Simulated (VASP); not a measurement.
## TiC (Khamrabaevite) under strain

Aim: follow the pressure of TiC (Khamrabaevite) through compression, expansion and shear. All runs use PBE. Left out of this account: 1 further run (fields: a reference on another mesh). The start is a cell from a database of measured crystal structures.

Calculated with VASP 6.6.1; PBE; plane waves and PAW (Ti_sv, C).

Most raw output is cut from this account.

## Step 1: The structure

Symmetry: Fm-3m, No. 225, cubic system. Conventional cell: a = 4.328 Å, b = 4.328 Å, c = 4.328 Å, α = 90.00°, β = 90.00°, γ = 90.00°. Ti has 6 C at 2.16 Å nearest. Nearest to C lie 6 Ti at 2.16 Å. Farther neighbours are not listed.

Coordinates:

```xyz
2
Lattice="0.0000 2.1640 2.1640 2.1640 0.0000 2.1640 2.1640 2.1640 0.0000" Properties=species:S:1:pos:R:3 pbc="T T T"
Ti    0.0000    0.0000    0.0000
C     2.1640    2.1640    2.1640
```

## Step 2: Bands, cell as listed

The mesh alone shows little of the dispersion and can miss band extrema, so KPOINTS_OPT adds a path through the symmetry points after the self-consistent cycle. PBE, the usual starting point, adds the gradient of the density.

INCAR reads:

```
SYSTEM = TiC
PREC = Accurate
ENCUT = 520
EDIFF = 1E-06
NELM = 100
ISMEAR = -1
SIGMA = 0.05
LREAL = .FALSE.
ALGO = Normal
GGA = PE
NBANDS = 20
LASPH = .TRUE.
LORBIT = 11
LWAVE = .FALSE.
LCHARG = .FALSE.
KPAR = 2
```

POSCAR reads:

```
TiC
1.0
    0.0000000000      2.1640000000      2.1640000000
    2.1640000000      0.0000000000      2.1640000000
    2.1640000000      2.1640000000      0.0000000000
Ti C
1 1
Direct
    0.0000000000      0.0000000000      0.0000000000
    0.5000000000      0.5000000000      0.5000000000
```

KPOINTS reads:

```
Automatic mesh
0
Gamma
15 15 15
0 0 0
```

KPOINTS_OPT reads:

```
Line mode
16
Line-mode
Reciprocal
  0.00000000   0.00000000   0.00000000 GAMMA
  0.50000000   0.00000000   0.50000000 X

  0.50000000   0.00000000   0.50000000 X
  0.50000000   0.25000000   0.75000000 W

  0.50000000   0.25000000   0.75000000 W
  0.37500000   0.37500000   0.75000000 K

  0.37500000   0.37500000   0.75000000 K
  0.00000000   0.00000000   0.00000000 GAMMA

  0.00000000   0.00000000   0.00000000 GAMMA
  0.50000000   0.50000000   0.50000000 L

  0.50000000   0.50000000   0.50000000 L
  0.62500000   0.25000000   0.62500000 U

  0.62500000   0.25000000   0.62500000 U
  0.50000000   0.25000000   0.75000000 W

  0.50000000   0.25000000   0.75000000 W
  0.50000000   0.50000000   0.50000000 L

  0.50000000   0.50000000   0.50000000 L
  0.37500000   0.37500000   0.75000000 K

  0.62500000   0.25000000   0.62500000 U
  0.50000000   0.00000000   0.50000000 X
```

The projector-augmented-wave data sets are Ti_sv and C (PBE family, release 64).

Command:

```
$ mpirun -np 2 vasp_std
```

Elapsed: 30 s, on 2 MPI ranks of Intel Xeon Platinum 8259CL at 2.50GHz (Skylake/Cascade Lake), shared host; peak memory 0.37 GiB.

Numbers from this step:

```
SCF cycles              : 16
electrons               : 16
bands                   : 20
irreducible k-points    : 120
symmetry operations     : 48
free energy (TOTEN)     : -18.71 eV
energy at zero smearing : -18.71 eV
Fermi energy            : 9.430 eV
pressure                : 1.088 GPa
metallic                : yes
```

The electronic bands at the labelled points (eV, zero at the Fermi level; # counts the bands kept):

| point | #1 | #2 | #3 | #4 | #5 | #6 | #7 | #8 |
| --- | --- | --- | --- | --- | --- | --- | --- | --- |
| Γ | -12.40 | 0.70 | 0.70 | 0.70 | 1.69 | 1.69 | 1.69 | 1.73 |
| 0.47 of the way | -11.06 | -3.22 | -0.47 | -0.38 | -0.38 | 2.15 | 3.70 | 3.70 |
| X | -10.11 | -3.42 | -1.61 | -0.02 | -0.02 | 2.73 | 3.54 | 3.54 |
| 0.53 of the way | -9.81 | -3.38 | -2.49 | -1.72 | 1.35 | 3.46 | 3.54 | 4.13 |
| W | -9.51 | -3.13 | -3.13 | -2.70 | 2.81 | 2.81 | 3.54 | 5.13 |
| 0.47 of the way | -9.55 | -3.30 | -3.29 | -2.20 | 2.07 | 3.12 | 3.68 | 5.18 |
| K | -9.59 | -3.47 | -3.34 | -1.72 | 1.47 | 3.16 | 3.84 | 5.45 |
| 0.47 of the way | -10.39 | -3.62 | -2.33 | -2.16 | 1.72 | 2.87 | 3.73 | 4.54 |
| Γ | -12.40 | 0.70 | 0.70 | 0.70 | 1.69 | 1.69 | 1.69 | 1.73 |
| 0.47 of the way | -11.24 | -2.44 | -1.53 | -1.53 | 1.67 | 1.67 | 2.76 | 5.60 |
| L | -8.91 | -5.84 | -2.89 | -2.89 | 2.93 | 2.93 | 4.12 | 8.19 |
| 0.53 of the way | -9.19 | -4.98 | -3.00 | -2.48 | 2.47 | 2.94 | 3.85 | 6.51 |
| U | -9.59 | -3.47 | -3.34 | -1.72 | 1.47 | 3.16 | 3.84 | 5.45 |
| 0.53 of the way | -9.55 | -3.30 | -3.29 | -2.20 | 2.07 | 3.12 | 3.68 | 5.18 |
| W | -9.51 | -3.13 | -3.13 | -2.70 | 2.81 | 2.81 | 3.54 | 5.13 |
| 0.47 of the way | -9.25 | -4.73 | -3.00 | -2.46 | 2.62 | 2.76 | 3.79 | 6.29 |
| L | -8.91 | -5.84 | -2.89 | -2.89 | 2.93 | 2.93 | 4.12 | 8.19 |
| 0.47 of the way | -9.13 | -5.17 | -2.97 | -2.57 | 2.57 | 2.93 | 3.88 | 6.76 |
| K | -9.59 | -3.47 | -3.34 | -1.72 | 1.47 | 3.16 | 3.84 | 5.45 |
| jump to U | -9.59 | -3.47 | -3.34 | -1.72 | 1.47 | 3.16 | 3.84 | 5.45 |
| 0.47 of the way | -9.94 | -3.41 | -2.33 | -0.79 | 0.52 | 3.43 | 3.64 | 3.80 |
| X | -10.11 | -3.42 | -1.61 | -0.02 | -0.02 | 2.73 | 3.54 | 3.54 |

Of the projections kept (Ti, C), the largest for each band there; the rest of the weight can lie on other orbitals:

| point | #1 | #2 | #3 | #4 | #5 | #6 | #7 | #8 |
| --- | --- | --- | --- | --- | --- | --- | --- | --- |
| Γ | C 0.69 | Ti 1.00 | Ti 1.00 | Ti 1.00 | C 0.94 | C 0.94 | C 0.94 | Ti 1.00 |
| X | C 0.69 | C 0.60 | Ti 1.00 | C 0.80 | C 0.80 | Ti 1.00 | Ti 1.00 | Ti 1.00 |
| W | C 0.72 | Ti 0.57 | Ti 0.57 | Ti 0.54 | Ti 0.81 | Ti 0.81 | Ti 1.00 | Ti 0.89 |
| K | C 0.71 | Ti 0.61 | C 0.51 | Ti 0.54 | Ti 0.79 | Ti 1.00 | Ti 0.91 | Ti 0.81 |
| Γ | C 0.69 | Ti 1.00 | Ti 1.00 | Ti 1.00 | C 0.94 | C 0.94 | C 0.94 | Ti 1.00 |
| L | C 0.81 | Ti 0.60 | Ti 0.63 | Ti 0.63 | Ti 0.99 | Ti 0.99 | Ti 0.87 | Ti 0.64 |

There is no gap at this level.

Of the bands kept, 4 cross the Fermi level on this path.

## Step 3: Bands, volume times 1.04

The cell is expanded evenly, with fractional positions held.

INCAR is that of step 2.

POSCAR reads:

```
TiC
1.0
    0.0000000000      2.1924769499      2.1924769499
    2.1924769499      0.0000000000      2.1924769499
    2.1924769499      2.1924769499      0.0000000000
Ti C
1 1
Direct
    0.0000000000      0.0000000000      0.0000000000
    0.5000000000      0.5000000000      0.5000000000
```

KPOINTS is that of step 2.

KPOINTS_OPT is that of step 2.

Command:

```
$ mpirun -np 2 vasp_std
```

Wall time 29 s (2 MPI ranks); peak memory 0.37 GiB; 56 s of CPU time.

This step gave:

```yaml
free_energy_toten: -18.69 eV
energy_at_zero_smearing: -18.69 eV
fermi_energy: 8.975 eV
pressure: -8.101 GPa
```

Electronic bands along the path, in eV, zero at the Fermi level; # counts the bands kept:

| point | #1 | #2 | #3 | #4 | #5 | #6 | #7 | #8 |
| --- | --- | --- | --- | --- | --- | --- | --- | --- |
| Γ | -12.21 | 0.69 | 0.69 | 0.69 | 1.64 | 1.64 | 1.64 | 1.64 |
| 0.53 of the way | -10.66 | -3.46 | -0.64 | -0.39 | -0.39 | 2.14 | 3.66 | 3.66 |
| X | -9.96 | -3.39 | -1.50 | -0.05 | -0.05 | 2.58 | 3.35 | 3.35 |
| 0.53 of the way | -9.68 | -3.33 | -2.39 | -1.68 | 1.30 | 3.28 | 3.35 | 3.92 |
| W | -9.41 | -3.06 | -3.06 | -2.61 | 2.68 | 2.68 | 3.35 | 4.81 |
| 0.47 of the way | -9.45 | -3.22 | -3.21 | -2.13 | 1.98 | 2.96 | 3.49 | 4.89 |
| K | -9.48 | -3.36 | -3.28 | -1.66 | 1.41 | 2.99 | 3.64 | 5.19 |
| 0.47 of the way | -10.30 | -3.51 | -2.23 | -2.08 | 1.64 | 2.72 | 3.57 | 4.29 |
| Γ | -12.21 | 0.69 | 0.69 | 0.69 | 1.64 | 1.64 | 1.64 | 1.64 |
| 0.53 of the way | -10.81 | -2.93 | -1.76 | -1.76 | 1.80 | 1.80 | 2.79 | 5.85 |
| L | -8.91 | -5.66 | -2.77 | -2.77 | 2.78 | 2.78 | 3.90 | 7.81 |
| 0.53 of the way | -9.14 | -4.84 | -2.91 | -2.38 | 2.35 | 2.78 | 3.65 | 6.17 |
| U | -9.48 | -3.36 | -3.28 | -1.66 | 1.41 | 2.99 | 3.64 | 5.19 |
| 0.47 of the way | -9.45 | -3.24 | -3.24 | -2.04 | 1.87 | 2.97 | 3.52 | 4.94 |
| W | -9.41 | -3.06 | -3.06 | -2.61 | 2.68 | 2.68 | 3.35 | 4.81 |
| 0.53 of the way | -9.14 | -4.82 | -2.88 | -2.43 | 2.50 | 2.67 | 3.63 | 6.21 |
| L | -8.91 | -5.66 | -2.77 | -2.77 | 2.78 | 2.78 | 3.90 | 7.81 |
| 0.47 of the way | -9.09 | -5.02 | -2.87 | -2.47 | 2.44 | 2.78 | 3.68 | 6.42 |
| K | -9.48 | -3.36 | -3.28 | -1.66 | 1.41 | 2.99 | 3.64 | 5.19 |
| jump to U | -9.48 | -3.36 | -3.28 | -1.66 | 1.41 | 2.99 | 3.64 | 5.19 |
| 0.53 of the way | -9.84 | -3.37 | -2.09 | -0.65 | 0.38 | 3.27 | 3.41 | 3.42 |
| X | -9.96 | -3.39 | -1.50 | -0.05 | -0.05 | 2.58 | 3.35 | 3.35 |

Of the projections kept (Ti, C), the largest for each band there; the rest of the weight can lie on other orbitals:

| point | #1 | #2 | #3 | #4 | #5 | #6 | #7 | #8 |
| --- | --- | --- | --- | --- | --- | --- | --- | --- |
| Γ | C 0.70 | Ti 1.00 | Ti 1.00 | Ti 1.00 | C 0.94 | C 0.94 | C 0.94 | Ti 1.00 |
| X | C 0.70 | C 0.61 | Ti 1.00 | C 0.81 | C 0.81 | Ti 1.00 | Ti 1.00 | Ti 1.00 |
| W | C 0.73 | Ti 0.56 | Ti 0.56 | Ti 0.54 | Ti 0.82 | Ti 0.82 | Ti 1.00 | Ti 0.89 |
| K | C 0.73 | Ti 0.60 | C 0.52 | Ti 0.54 | Ti 0.80 | Ti 1.00 | Ti 0.92 | Ti 0.81 |
| Γ | C 0.70 | Ti 1.00 | Ti 1.00 | Ti 1.00 | C 0.94 | C 0.94 | C 0.94 | Ti 1.00 |
| L | C 0.82 | Ti 0.59 | Ti 0.63 | Ti 0.63 | Ti 0.99 | Ti 0.99 | Ti 0.87 | Ti 0.64 |

 The pressure is -8.10 GPa.

Of the bands kept, 4 cross the Fermi level on this path.

## Step 4: Bands, volume times 1.08

INCAR is that of step 3.

POSCAR reads:

```
TiC
1.0
    0.0000000000      2.2202327692      2.2202327692
    2.2202327692      0.0000000000      2.2202327692
    2.2202327692      2.2202327692      0.0000000000
Ti C
1 1
Direct
    0.0000000000      0.0000000000      0.0000000000
    0.5000000000      0.5000000000      0.5000000000
```

KPOINTS is that of step 3.

KPOINTS_OPT is that of step 3.

Command:

```
$ mpirun -np 2 vasp_std
```

The job ended after 37 s (2 MPI ranks; peak memory 0.37 GiB; 71 s of CPU time).

Numbers from this step:

| Item | Value |
| --- | --- |
| SCF cycles | 17 |
| free energy (TOTEN) | -18.63 eV |
| energy at zero smearing | -18.63 eV |
| Fermi energy | 8.55 eV |
| pressure | -15.63 GPa |

The electronic bands at the labelled points (eV, zero at the Fermi level; # counts the bands kept):

| point | #1 | #2 | #3 | #4 | #5 | #6 | #7 | #8 |
| --- | --- | --- | --- | --- | --- | --- | --- | --- |
| Γ | -12.03 | 0.67 | 0.67 | 0.67 | 1.56 | 1.56 | 1.59 | 1.59 |
| 0.47 of the way | -10.81 | -3.01 | -0.37 | -0.36 | -0.36 | 1.94 | 3.37 | 3.37 |
| X | -9.82 | -3.34 | -1.40 | -0.08 | -0.08 | 2.45 | 3.17 | 3.17 |
| 0.47 of the way | -9.61 | -3.30 | -2.18 | -1.40 | 1.03 | 3.13 | 3.17 | 3.53 |
| W | -9.31 | -2.98 | -2.98 | -2.53 | 2.55 | 2.55 | 3.17 | 4.52 |
| 0.47 of the way | -9.35 | -3.16 | -3.11 | -2.06 | 1.89 | 2.81 | 3.31 | 4.62 |
| K | -9.38 | -3.26 | -3.22 | -1.61 | 1.35 | 2.84 | 3.45 | 4.91 |
| 0.53 of the way | -10.56 | -2.91 | -1.91 | -1.69 | 1.38 | 2.33 | 3.25 | 3.87 |
| Γ | -12.03 | 0.67 | 0.67 | 0.67 | 1.56 | 1.56 | 1.59 | 1.59 |
| 0.47 of the way | -10.98 | -2.31 | -1.40 | -1.40 | 1.53 | 1.53 | 2.51 | 5.13 |
| L | -8.90 | -5.49 | -2.66 | -2.66 | 2.64 | 2.64 | 3.69 | 7.47 |
| 0.53 of the way | -9.09 | -4.70 | -2.82 | -2.29 | 2.23 | 2.64 | 3.46 | 5.86 |
| U | -9.38 | -3.26 | -3.22 | -1.61 | 1.35 | 2.84 | 3.45 | 4.91 |
| 0.47 of the way | -9.35 | -3.17 | -3.14 | -1.98 | 1.79 | 2.82 | 3.34 | 4.67 |
| W | -9.31 | -2.98 | -2.98 | -2.53 | 2.55 | 2.55 | 3.17 | 4.52 |
| 0.47 of the way | -9.13 | -4.46 | -2.82 | -2.28 | 2.37 | 2.49 | 3.41 | 5.64 |
| L | -8.90 | -5.49 | -2.66 | -2.66 | 2.64 | 2.64 | 3.69 | 7.47 |
| 0.53 of the way | -9.09 | -4.70 | -2.82 | -2.29 | 2.23 | 2.64 | 3.46 | 5.86 |
| K | -9.38 | -3.26 | -3.22 | -1.61 | 1.35 | 2.84 | 3.45 | 4.91 |
| jump to U | -9.38 | -3.26 | -3.22 | -1.61 | 1.35 | 2.84 | 3.45 | 4.91 |
| 0.47 of the way | -9.67 | -3.32 | -2.15 | -0.77 | 0.47 | 3.07 | 3.26 | 3.43 |
| X | -9.82 | -3.34 | -1.40 | -0.08 | -0.08 | 2.45 | 3.17 | 3.17 |

Of the projections kept (Ti, C), the largest for each band there; the rest of the weight can lie on other orbitals:

| point | #1 | #2 | #3 | #4 | #5 | #6 | #7 | #8 |
| --- | --- | --- | --- | --- | --- | --- | --- | --- |
| Γ | C 0.72 | Ti 1.00 | Ti 1.00 | Ti 1.00 | Ti 1.00 | Ti 1.00 | C 0.94 | C 0.94 |
| X | C 0.71 | C 0.62 | Ti 1.00 | C 0.81 | C 0.81 | Ti 1.00 | Ti 1.00 | Ti 1.00 |
| W | C 0.74 | Ti 0.55 | Ti 0.55 | Ti 0.54 | Ti 0.83 | Ti 0.83 | Ti 1.00 | Ti 0.90 |
| K | C 0.74 | Ti 0.60 | C 0.52 | Ti 0.54 | Ti 0.81 | Ti 1.00 | Ti 0.92 | Ti 0.89 |
| Γ | C 0.72 | Ti 1.00 | Ti 1.00 | Ti 1.00 | Ti 1.00 | Ti 1.00 | C 0.94 | C 0.94 |
| L | C 0.83 | Ti 0.59 | Ti 0.63 | Ti 0.63 | Ti 0.99 | Ti 0.99 | Ti 0.88 | Ti 0.64 |

 The pressure is -15.63 GPa.

Of the bands kept, 4 cross the Fermi level on this path.

## Step 5: Bands, sheared, principal strains -4.1, +1.4, +2.9 %

The cell is sheared at fixed volume, which lowers its symmetry.

INCAR is that of step 4.

POSCAR reads:

```
TiC
1.0
    0.0578100000      2.2230470000      2.2007830000
    2.1662200000      0.0176430000      2.2409500000
    2.1070810000      2.2040760000      0.0767810000
Ti C
1 1
Direct
    0.0000000000      0.0000000000      0.0000000000
    0.5000000000      0.5000000000      0.5000000000
```

KPOINTS is that of step 4.

KPOINTS_OPT reads:

```
Line mode
16
Line-mode
Reciprocal
  0.00000000   0.50000000   0.00000000 X
  0.00000000   0.00000000   0.00000000 GAMMA

  0.00000000   0.00000000   0.00000000 GAMMA
 -0.50000000  -0.50000000  -0.50000000 Y

 -0.50000000   0.00000000  -0.50000000 L
  0.00000000   0.00000000   0.00000000 GAMMA

  0.00000000   0.00000000   0.00000000 GAMMA
  0.00000000   0.00000000   0.50000000 Z

  0.00000000   0.50000000   0.50000000 N
  0.00000000   0.00000000   0.00000000 GAMMA

  0.00000000   0.00000000   0.00000000 GAMMA
 -0.50000000  -0.50000000   0.00000000 M

 -0.50000000   0.00000000   0.00000000 R
  0.00000000   0.00000000   0.00000000 GAMMA
```

Command:

```
$ mpirun -np 2 vasp_std
```

Wall time 3.5 min (2 MPI ranks); peak memory 2 GiB.

The path and its labels are those of the sheared lattice, so a letter need not mean the same point as in the unstrained cell.

Numbers from this step:

| Item | Value |
| --- | --- |
| SCF cycles | 14 |
| irreducible k-points | 1688 |
| symmetry operations | 2 |
| free energy (TOTEN) | -18.65 eV |
| energy at zero smearing | -18.64 eV |
| Fermi energy | 9.464 eV |
| pressure | 1.672 GPa |

The electronic bands at the labelled points (eV, zero at the Fermi level; # counts the bands kept):

| point | #1 | #2 | #3 | #4 | #5 | #6 | #7 | #8 |
| --- | --- | --- | --- | --- | --- | --- | --- | --- |
| X | -9.04 | -5.88 | -3.06 | -2.54 | 2.71 | 2.98 | 4.07 | 7.85 |
| 0.53 of the way | -11.30 | -2.58 | -1.73 | -1.21 | 1.52 | 1.85 | 2.71 | 5.32 |
| Γ | -12.44 | 0.42 | 0.54 | 1.05 | 1.44 | 1.57 | 1.59 | 1.84 |
| 0.47 of the way | -11.32 | -2.66 | -1.61 | -1.21 | 1.58 | 1.85 | 2.71 | 5.30 |
| Y | -9.12 | -5.88 | -2.92 | -2.51 | 2.69 | 2.92 | 3.99 | 7.76 |
| jump to L | -10.20 | -3.65 | -1.61 | -0.27 | 0.47 | 2.69 | 3.40 | 3.59 |
| 0.47 of the way | -10.92 | -3.60 | -0.78 | -0.54 | 0.07 | 2.27 | 3.56 | 3.81 |
| Γ | -12.44 | 0.42 | 0.54 | 1.05 | 1.44 | 1.57 | 1.59 | 1.84 |
| 0.47 of the way | -11.23 | -2.27 | -1.83 | -1.57 | 1.48 | 1.67 | 2.72 | 5.45 |
| Z | -8.74 | -5.86 | -3.29 | -2.98 | 2.83 | 3.11 | 4.32 | 7.89 |
| jump to N | -10.09 | -3.16 | -1.69 | -0.36 | -0.14 | 2.68 | 3.48 | 3.57 |
| 0.47 of the way | -10.67 | -3.62 | -0.86 | -0.69 | -0.52 | 2.16 | 3.99 | 4.05 |
| Γ | -12.44 | 0.42 | 0.54 | 1.05 | 1.44 | 1.57 | 1.59 | 1.84 |
| 0.47 of the way | -11.13 | -3.23 | -0.60 | -0.31 | -0.22 | 2.10 | 3.56 | 3.61 |
| M | -10.15 | -3.55 | -1.62 | 0.00 | 0.04 | 2.65 | 3.35 | 3.63 |
| jump to R | -8.83 | -5.86 | -3.22 | -2.84 | 2.68 | 3.10 | 4.30 | 7.83 |
| 0.47 of the way | -10.92 | -2.95 | -2.11 | -1.80 | 1.69 | 1.96 | 2.91 | 5.91 |
| Γ | -12.44 | 0.42 | 0.54 | 1.05 | 1.44 | 1.57 | 1.59 | 1.84 |

Of the projections kept (Ti, C), the largest for each band there; the rest of the weight can lie on other orbitals:

| point | #1 | #2 | #3 | #4 | #5 | #6 | #7 | #8 |
| --- | --- | --- | --- | --- | --- | --- | --- | --- |
| X | C 0.80 | Ti 0.60 | Ti 0.64 | Ti 0.63 | Ti 0.98 | Ti 0.99 | Ti 0.88 | Ti 0.63 |
| Γ | C 0.69 | Ti 1.00 | Ti 1.00 | Ti 1.00 | C 0.92 | Ti 1.00 | C 0.95 | Ti 1.00 |
| Y | C 0.80 | Ti 0.60 | Ti 0.64 | Ti 0.63 | Ti 0.98 | Ti 0.98 | Ti 0.88 | Ti 0.63 |
| L | C 0.69 | C 0.60 | Ti 1.00 | C 0.78 | C 0.82 | Ti 1.00 | Ti 1.00 | Ti 1.00 |
| Γ | C 0.69 | Ti 1.00 | Ti 1.00 | Ti 1.00 | C 0.92 | Ti 1.00 | C 0.95 | Ti 1.00 |
| Z | C 0.81 | Ti 0.59 | Ti 0.63 | Ti 0.63 | Ti 0.99 | Ti 0.98 | Ti 0.87 | Ti 0.57 |

 The pressure is 1.67 GPa, and the symmetry operations fall from 48 to 2.

## Step 6: Bands, volume times 0.96

The cell is compressed evenly, with fractional positions held.

INCAR is that of step 5.

POSCAR reads:

```
TiC
1.0
    0.0000000000      2.1347531715      2.1347531715
    2.1347531715      0.0000000000      2.1347531715
    2.1347531715      2.1347531715      0.0000000000
Ti C
1 1
Direct
    0.0000000000      0.0000000000      0.0000000000
    0.5000000000      0.5000000000      0.5000000000
```

KPOINTS is that of step 5.

KPOINTS_OPT reads:

```
Line mode
16
Line-mode
Reciprocal
  0.00000000   0.00000000   0.00000000 GAMMA
  0.50000000   0.00000000   0.50000000 X

  0.50000000   0.00000000   0.50000000 X
  0.50000000   0.25000000   0.75000000 W

  0.50000000   0.25000000   0.75000000 W
  0.37500000   0.37500000   0.75000000 K

  0.37500000   0.37500000   0.75000000 K
  0.00000000   0.00000000   0.00000000 GAMMA

  0.00000000   0.00000000   0.00000000 GAMMA
  0.50000000   0.50000000   0.50000000 L

  0.50000000   0.50000000   0.50000000 L
  0.62500000   0.25000000   0.62500000 U

  0.62500000   0.25000000   0.62500000 U
  0.50000000   0.25000000   0.75000000 W

  0.50000000   0.25000000   0.75000000 W
  0.50000000   0.50000000   0.50000000 L

  0.50000000   0.50000000   0.50000000 L
  0.37500000   0.37500000   0.75000000 K

  0.62500000   0.25000000   0.62500000 U
  0.50000000   0.00000000   0.50000000 X
```

Command:

```
$ mpirun -np 2 vasp_std
```

Run time: 30 s. Hardware: 2 MPI ranks; peak memory 0.36 GiB.

Numbers from this step:

```yaml
scf_cycles: 15
irreducible_k_points: 120
symmetry_operations: 48
free_energy_toten: -18.68 eV
energy_at_zero_smearing: -18.68 eV
fermi_energy: 9.920 eV
pressure: 12.29 GPa
```

The electronic bands at the labelled points (eV, zero at the Fermi level; # counts the bands kept):

| point | #1 | #2 | #3 | #4 | #5 | #6 | #7 | #8 |
| --- | --- | --- | --- | --- | --- | --- | --- | --- |
| Γ | -12.59 | 0.72 | 0.72 | 0.72 | 1.74 | 1.74 | 1.74 | 1.82 |
| 0.47 of the way | -11.19 | -3.34 | -0.53 | -0.39 | -0.39 | 2.27 | 3.89 | 3.89 |
| X | -10.28 | -3.45 | -1.74 | 0.01 | 0.01 | 2.88 | 3.74 | 3.74 |
| 0.47 of the way | -10.01 | -3.44 | -2.46 | -1.50 | 1.17 | 3.69 | 3.74 | 4.15 |
| W | -9.63 | -3.21 | -3.21 | -2.80 | 2.95 | 2.95 | 3.74 | 5.48 |
| 0.53 of the way | -9.67 | -3.45 | -3.36 | -2.18 | 2.04 | 3.30 | 3.93 | 5.52 |
| K | -9.71 | -3.58 | -3.40 | -1.77 | 1.54 | 3.33 | 4.06 | 5.73 |
| 0.53 of the way | -10.89 | -3.19 | -2.19 | -1.91 | 1.57 | 2.73 | 3.68 | 4.57 |
| Γ | -12.59 | 0.72 | 0.72 | 0.72 | 1.74 | 1.74 | 1.74 | 1.82 |
| 0.47 of the way | -11.38 | -2.52 | -1.60 | -1.60 | 1.75 | 1.75 | 2.90 | 5.86 |
| L | -8.90 | -6.03 | -3.03 | -3.03 | 3.10 | 3.10 | 4.36 | 8.47 |
| 0.47 of the way | -9.17 | -5.33 | -3.08 | -2.68 | 2.70 | 3.09 | 4.10 | 7.13 |
| U | -9.71 | -3.58 | -3.40 | -1.77 | 1.54 | 3.33 | 4.06 | 5.73 |
| 0.47 of the way | -9.67 | -3.45 | -3.36 | -2.18 | 2.04 | 3.30 | 3.93 | 5.52 |
| W | -9.63 | -3.21 | -3.21 | -2.80 | 2.95 | 2.95 | 3.74 | 5.48 |
| 0.47 of the way | -9.31 | -4.87 | -3.10 | -2.56 | 2.76 | 2.90 | 4.01 | 6.65 |
| L | -8.90 | -6.03 | -3.03 | -3.03 | 3.10 | 3.10 | 4.36 | 8.47 |
| 0.53 of the way | -9.24 | -5.13 | -3.10 | -2.59 | 2.60 | 3.10 | 4.07 | 6.88 |
| K | -9.71 | -3.58 | -3.40 | -1.77 | 1.54 | 3.33 | 4.06 | 5.73 |
| jump to U | -9.71 | -3.58 | -3.40 | -1.77 | 1.54 | 3.33 | 4.06 | 5.73 |
| 0.47 of the way | -10.09 | -3.45 | -2.43 | -0.80 | 0.54 | 3.62 | 3.85 | 4.01 |
| X | -10.28 | -3.45 | -1.74 | 0.01 | 0.01 | 2.88 | 3.74 | 3.74 |

Of the projections kept (Ti, C), the largest for each band there; the rest of the weight can lie on other orbitals:

| point | #1 | #2 | #3 | #4 | #5 | #6 | #7 | #8 |
| --- | --- | --- | --- | --- | --- | --- | --- | --- |
| Γ | C 0.68 | Ti 1.00 | Ti 1.00 | Ti 1.00 | C 0.93 | C 0.93 | C 0.93 | Ti 1.00 |
| X | C 0.67 | C 0.58 | Ti 1.00 | C 0.79 | C 0.79 | Ti 1.00 | Ti 1.00 | Ti 1.00 |
| W | C 0.70 | Ti 0.58 | Ti 0.58 | Ti 0.54 | Ti 0.81 | Ti 0.81 | Ti 1.00 | Ti 0.89 |
| K | C 0.70 | Ti 0.62 | Ti 0.50 | Ti 0.54 | Ti 0.78 | Ti 1.00 | Ti 0.91 | Ti 0.80 |
| Γ | C 0.68 | Ti 1.00 | Ti 1.00 | Ti 1.00 | C 0.93 | C 0.93 | C 0.93 | Ti 1.00 |
| L | C 0.79 | Ti 0.60 | Ti 0.63 | Ti 0.63 | Ti 0.99 | Ti 0.99 | Ti 0.86 | Ti 0.54 |

 The pressure is 12.29 GPa.

Of the bands kept, 4 cross the Fermi level on this path.

(Part 1 of 2 ends here.)

[Lines on the potential files, build, host, timing and source positions are cut from VASP's logs without a mark.]

[Logs are printed without paths, hosts, clocks, repeated set-up lines and the standing remarks that a program may print on its own settings, such as how far it seeks lower states.]

[Hosts, paths, dates, database ids (printed as entryN), source tags and the programs' standing remarks are cut or masked in the printed files.]

[A measured line is paired with the nearest computed mode of its activity, which favours agreement.]

[In band tables of VASP the shares of atoms and orbitals are scaled to a sum of 1 inside the atoms' spheres.]
